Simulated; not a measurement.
ZnCdTe$_{2}$: relaxed-ion elastic tensor

The calculation used DFT PBE, scalar-relativistic, plane waves, PAW. Cutoff 420 eV, 6×6×4 k-points (Γ-centred), fixed occupations. No spin polarisation.

Relaxed structure:
```
CELL_PARAMETERS angstrom
4.51091 0.00000 0.00000
0.00000 4.51091 0.00000
0.00000 0.00000 6.43719
ATOMIC_POSITIONS crystal
Zn 0.50000 0.50000 0.50000
Cd 0.00000 0.00000 0.00000
Te 0.50000 0.00000 0.26979
Te 0.00000 0.50000 0.73021
```

The structure comes from a generated guess, relaxed at this level; another structure or a mixture of phases may lie lower. Spin–orbit coupling is left out, which matters for heavy elements.

(1) Give the relaxed-ion elastic constants (GPa, Voigt order xx yy zz yz xz xy, on the Cartesian axes of the cell above).

(2) Is the crystal stable against homogeneous strain?

(3) And the moduli of a polycrystal (Hill averages)?

Answers

(1)
```
65.1 19.0 31.6  0.0  0.0  0.0
19.0 65.1 31.6  0.0  0.0  0.0
31.7 31.7 54.5  0.0  0.0  0.0
 0.0  0.0  0.0 22.8  0.0  0.0
 0.0  0.0  0.0  0.0 22.8  0.0
 0.0  0.0  0.0  0.0  0.0 10.9
```

(2) Yes: the least eigenvalue of the tensor is 10.9 GPa.

(3) B = 39 GPa, G = 17 GPa, E = 45 GPa, ν = 0.31.

Run time: the PBE elastic-constant run behind this (4 atoms in its input) took 16 min of wall time on one thread of Intel Xeon at 2.7 GHz, with a peak memory of 0.65 GiB. The command was `dft run input.yaml --threads 1 --pin off --max-ram 2560MiB --backend cpu --events-out ev --progress --plain --runs-dir out`. The host was shared, so the time is rough. The program was a development build.
